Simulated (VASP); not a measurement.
# CuO (P-6m2) in VASP: a series of runs, part 2 of 2

VASP 6.6.1.

### 4 Elastic constants, LDA

Input file POSCAR:

```
CuO
1.0
    2.8363251100      0.0000000000      0.0000000000
   -1.4181625500      2.4563296000      0.0000000000
    0.0000000000      0.0000000000      2.7681127800
Cu O
1 1
Direct
    0.0000000000      0.0000000000      0.0000000000
    0.6666666667      0.3333333333      0.5000000000
```

Input file INCAR.step1:

```
ALGO = Normal
EDIFF = 1E-8
EDIFFG = -0.002
ENCUT = 600
IBRION = 2
ISIF = 3
ISMEAR = 0
LASPH = True
LCHARG = False
LREAL = False
LWAVE = False
NELM = 80
NSW = 40
PREC = Accurate
SIGMA = 0.02
```

Input file INCAR.step2:

```
ALGO = Normal
EDIFF = 1E-8
ENCUT = 600
IBRION = 6
ISIF = 3
ISMEAR = 0
LASPH = True
LCHARG = False
LREAL = False
LWAVE = False
NELM = 80
NFREE = 2
NSW = 1
POTIM = 0.015
PREC = Accurate
SIGMA = 0.02
```

Input file KPOINTS:

```
k-points
0
Gamma
  8 8 7
```

Potentials or basis: VASP PAW LDA potentials, release 64 (Cu, O).

On the command line:

```bash
$ cat potpaw_LDA.64/Cu/POTCAR potpaw_LDA.64/O/POTCAR > POTCAR
$ cp INCAR.step1 INCAR
$ mpirun -np 1 vasp_std > vasp.out
$ cp CONTCAR POSCAR
$ cp INCAR.step2 INCAR
$ mpirun -np 1 vasp_std > vasp.out
```

OUTCAR:

```text
EDIFF = 1E-8
   ENCUT = 600
   IBRION = 6
   ISIF = 3
   ISMEAR = 0
   LASPH = True
   LREAL = False
   NELM = 80
   NFREE = 2
   NSW = 1
   POTIM = 0.015
   PREC = Accurate

 ion  position               nearest neighbor table
   1  0.000  0.000  0.000-   2 2.08   2 2.08   2 2.08   2 2.08   2 2.08   2 2.08
   2  0.667  0.333  0.500-   1 2.08   1 2.08   1 2.08   1 2.08   1 2.08   1 2.08

[... 813 lines left out ...]
      0.000000  0.000000  0.000000     0.000000    0.000000   -0.449238
      1.399660  0.808094  1.308720    -0.000000    0.000000    0.893412
[... 21 lines left out ...]
   6 f/i=    6.705897 THz    42.134395 2PiTHz  223.684653 cm-1    27.733350 meV
             X         Y         Z           dx          dy          dz
      0.000000  0.000000  0.000000     0.273907    0.357553    0.000000
      1.399660  0.808094  1.308720    -0.542950   -0.708757    0.000000

--------------------------------------------------------------------------------------------------------

 ELASTIC MODULI CONTR FROM IONIC RELAXATION (kBar)
 Direction    XX          YY          ZZ          XY          YZ          ZX
 --------------------------------------------------------------------------------
 XX          -0.0000      0.0000      0.0000     -0.0000      0.0000      0.0000
 YY           0.0000     -0.0000     -0.0000      0.0000     -0.0000     -0.0000
 ZZ           0.0000     -0.0000     -0.0000      0.0000     -0.0000     -0.0000
 XY          -0.0000      0.0000      0.0000     -0.0000      0.0000      0.0000
 YZ           0.0000     -0.0000     -0.0000      0.0000     -0.0000     -0.0000
 ZX           0.0000     -0.0000     -0.0000      0.0000     -0.0000     -0.0000
 --------------------------------------------------------------------------------

 TOTAL ELASTIC MODULI (kBar)
 Direction    XX          YY          ZZ          XY          YZ          ZX
 --------------------------------------------------------------------------------
 XX        2912.9874   1437.7725   1589.6384      0.0000      0.0000      0.0000
 YY        1437.7725   2912.9874   1589.6384      0.0000      0.0000     -0.0000
 ZZ        1589.6384   1589.6384   4629.5913      0.0000     -0.0000     -0.0000
 XY           0.0000      0.0000      0.0000    737.6074      0.0000      0.0000
 YZ          -0.0000      0.0000     -0.0000      0.0000   -837.9267     -0.0000
 ZX           0.0000     -0.0000     -0.0000     -0.0000     -0.0000   -837.9274
 --------------------------------------------------------------------------------
```

OSZICAR.step1:

```text
N       E                     dE             d eps       ncg     rms          rms(c)
DAV:   1     0.114038935238E+03    0.11404E+03   -0.94328E+03   980   0.248E+03
DAV:   2    -0.400013684539E+01   -0.11804E+03   -0.10789E+03   992   0.369E+02
DAV:   3    -0.136483820231E+02   -0.96482E+01   -0.90626E+01  1204   0.116E+02
DAV:   4    -0.138315325919E+02   -0.18315E+00   -0.18167E+00  1080   0.152E+01
[... 95 lines left out ...]
DAV:   4    -0.110105446655E+02    0.27146E-04   -0.53974E-05  1396   0.287E-01    0.177E-02
DAV:   5    -0.110105386888E+02    0.59768E-05   -0.13069E-05  1508   0.910E-02    0.585E-03
DAV:   6    -0.110105381148E+02    0.57399E-06   -0.14181E-06  1448   0.199E-02    0.115E-03
DAV:   7    -0.110105381157E+02   -0.93200E-09   -0.12109E-07   988   0.415E-03    0.320E-04
DAV:   8    -0.110105381145E+02    0.12594E-08   -0.35194E-09   616   0.228E-03
   9 F= -.11010538E+02 E0= -.11009828E+02  d E =-.402524E-04
```

Wall time 4.2 min (1 thread of AMD EPYC 9R45 (Zen 5), shared host); peak memory 0.17 GiB.

What came out:

```yaml
Relaxed_volume: 8.88 Å³/atom
Relaxed_cell: a = 2.799 Å, b = 2.799 Å, c = 2.617 Å, α = 90.00°, β = 90.00°, γ = 120.00°
Space_group_after_relaxing_to_0.05_Å: P-6m2 (No. 187)
Voigt_bulk_modulus: 219 GPa
Highest_phonon_frequency_at_Γ_LO-TO_splitting_left_out: 318 cm⁻¹
Most_unstable_mode: 224i cm⁻¹
```

Step by step:
| step | energy change (eV) | largest force (eV/Å) | pressure (GPa) | volume (Å³) |
| --- | --- | --- | --- | --- |
| 1 | 0.0000 | 0.0000 | -15.94 | 19.29 |
| 2 | -0.0595 | 0.0000 | 15.13 | 16.72 |
| 3 | -0.1024 | 0.0000 | 0.67 | 17.65 |
| 4 | -0.1023 | 0.0000 | 1.06 | 17.62 |
| 5 | -0.1048 | 0.0000 | 0.67 | 17.68 |
| 6 | -0.1054 | 0.0000 | 0.42 | 17.73 |
| 7 | -0.1054 | 0.0000 | 0.39 | 17.73 |
| 8 | -0.1054 | 0.0000 | -0.35 | 17.79 |
| 9 | -0.1054 | 0.0000 | -0.01 | 17.76 |

Final structure:
```
CELL_PARAMETERS angstrom
2.79932 0.00000 0.00000
-1.39966 2.42428 0.00000
0.00000 0.00000 2.61744
ATOMIC_POSITIONS crystal
Cu 0.00000 0.00000 0.00000
O 0.66667 0.33333 0.50000
```

Phonon frequencies in cm⁻¹ (negative: imaginary):
```tsv
q point	frequencies
(0.000, 0.000, 0.000)	-224 -224 0 0 0 318
```

Elastic tensor in Voigt notation (GPa, in the Cartesian axes of the cell as first typed):
```
291 144 159   0   0   0
144 291 159   0   0   0
159 159 463   0   0   0
  0   0   0 -84   0   0
  0   0   0   0 -84   0
  0   0   0   0   0  74
```

Clamped-ion elastic tensor (GPa):
```
291 144 159   0   0   0
144 291 159   0   0   0
159 159 463   0   0   0
  0   0   0 -84   0   0
  0   0   0   0 -84   0
  0   0   0   0   0  74
```

Caveat: some modes are imaginary; the elastic tensor has a negative eigenvalue, so either the cell is unstable as it stands or the mesh is too thin; the run has no spin polarisation.

### 5 Band structure, PBE

POSCAR is that of step 4.

Input file INCAR.step1:

```
SYSTEM = CuO
PREC = Accurate
ENCUT = 900
EDIFF = 1E-6
ISMEAR = -1
SIGMA = 0.05
LREAL = .False.
LASPH = .True.
NELM = 60
ALGO = Normal
ISIF = 2
LWAVE = .False.
LCHARG = .True.
LMAXMIX = 4
GGA = PE
NBANDS = 16
```

Input file KPOINTS.step1:

```
Automatic mesh
0
Gamma
  11 11 10
  0 0 0
```

Input file INCAR.step2:

```
SYSTEM = CuO
PREC = Accurate
ENCUT = 900
EDIFF = 1E-6
ISMEAR = 0
SIGMA = 0.05
LREAL = .False.
LASPH = .True.
NELM = 60
ALGO = Normal
ISIF = 2
LWAVE = .False.
LCHARG = .False.
LMAXMIX = 4
GGA = PE
NBANDS = 16
ICHARG = 11
```

Input file KPOINTS.step2:

```
path GMKGALHA,LM,KH
15
line-mode
reciprocal
 0.0000000000  0.0000000000  0.0000000000  G
 0.5000000000  0.0000000000  0.0000000000  M

 0.5000000000  0.0000000000  0.0000000000  M
 0.3333333333  0.3333333333  0.0000000000  K

 0.3333333333  0.3333333333  0.0000000000  K
 0.0000000000  0.0000000000  0.0000000000  G

 0.0000000000  0.0000000000  0.0000000000  G
 0.0000000000  0.0000000000  0.5000000000  A

 0.0000000000  0.0000000000  0.5000000000  A
 0.5000000000  0.0000000000  0.5000000000  L

 0.5000000000  0.0000000000  0.5000000000  L
 0.3333333333  0.3333333333  0.5000000000  H

 0.3333333333  0.3333333333  0.5000000000  H
 0.0000000000  0.0000000000  0.5000000000  A

 0.5000000000  0.0000000000  0.5000000000  L
 0.5000000000  0.0000000000  0.0000000000  M

 0.3333333333  0.3333333333  0.0000000000  K
 0.3333333333  0.3333333333  0.5000000000  H
```

Potentials or basis: VASP PAW PBE potentials, release 64 (Cu, O_h).

On the command line:

```bash
$ cat potpaw_PBE.64/Cu/POTCAR potpaw_PBE.64/O_h/POTCAR > POTCAR
$ cp INCAR.step1 INCAR
$ cp KPOINTS.step1 KPOINTS
$ mpirun -np 1 vasp_std > vasp.out
$ cp INCAR.step2 INCAR
$ cp KPOINTS.step2 KPOINTS
$ mpirun -np 1 vasp_std > vasp.out
```

Wall time 40 s (1 thread of Intel Xeon 6975P-C (Granite Rapids), shared host); peak memory 0.21 GiB.

It converged, with:

* Band gap along the path: none (metal or under the smearing width)

Levels at the corners of the path, in eV from the Fermi level:
| point | band 4 | band 5 | band 6 | band 7 | band 8 | band 9 | band 10 | band 11 | band 12 | band 13 |
| --- | --- | --- | --- | --- | --- | --- | --- | --- | --- | --- |
| Γ | -3.20 | -2.59 | -1.73 | -1.73 | -0.13 | -0.13 | 1.11 | 15.19 | 16.69 | 16.69 |
| M | -2.93 | -2.84 | -1.85 | -1.28 | -1.21 | 0.28 | 5.99 | 8.83 | 15.37 | 17.22 |
| M | -2.93 | -2.84 | -1.85 | -1.28 | -1.21 | 0.28 | 5.99 | 8.83 | 15.37 | 17.22 |
| K | -3.91 | -2.08 | -1.91 | -1.65 | -1.64 | 0.55 | 8.86 | 9.56 | 10.33 | 18.69 |
| K | -3.91 | -2.08 | -1.91 | -1.65 | -1.64 | 0.55 | 8.86 | 9.56 | 10.33 | 18.69 |
| Γ | -3.20 | -2.59 | -1.73 | -1.73 | -0.13 | -0.13 | 1.11 | 15.19 | 16.69 | 16.69 |
| Γ | -3.20 | -2.59 | -1.73 | -1.73 | -0.13 | -0.13 | 1.11 | 15.19 | 16.69 | 16.69 |
| A | -3.18 | -2.20 | -2.20 | -1.51 | -0.18 | -0.18 | 7.16 | 7.65 | 21.05 | 21.05 |
| A | -3.18 | -2.20 | -2.20 | -1.51 | -0.18 | -0.18 | 7.16 | 7.65 | 21.05 | 21.05 |
| L | -4.23 | -1.88 | -1.41 | -1.36 | -1.17 | 0.55 | 5.13 | 11.47 | 11.48 | 14.45 |
| L | -4.23 | -1.88 | -1.41 | -1.36 | -1.17 | 0.55 | 5.13 | 11.47 | 11.48 | 14.45 |
| H | -4.18 | -2.12 | -1.62 | -1.49 | -0.48 | 0.50 | 6.19 | 7.48 | 12.67 | 14.86 |
| H | -4.18 | -2.12 | -1.62 | -1.49 | -0.48 | 0.50 | 6.19 | 7.48 | 12.67 | 14.86 |
| A | -3.18 | -2.20 | -2.20 | -1.51 | -0.18 | -0.18 | 7.16 | 7.65 | 21.05 | 21.05 |
| L | -4.23 | -1.88 | -1.41 | -1.36 | -1.17 | 0.55 | 5.13 | 11.47 | 11.48 | 14.45 |
| M | -2.93 | -2.84 | -1.85 | -1.28 | -1.21 | 0.28 | 5.99 | 8.83 | 15.37 | 17.22 |
| K | -3.91 | -2.08 | -1.91 | -1.65 | -1.64 | 0.55 | 8.86 | 9.56 | 10.33 | 18.69 |
| H | -4.18 | -2.12 | -1.62 | -1.49 | -0.48 | 0.50 | 6.19 | 7.48 | 12.67 | 14.86 |

Caveat: the cutoff is under 1.25 times the usual one of these potentials, so pressure, stress and relaxed cells hold a basis-set (Pulay) error; the log is that of the step along the path at fixed density, whose energy, stress, charges and moments have no meaning; an odd number of electrons without spin polarisation forces a metal; a magnetic or distorted state may lie lower; the run has no spin polarisation; semilocal functionals often make such compounds metallic where correlation or magnetic order opens a gap, which also shifts bond lengths.
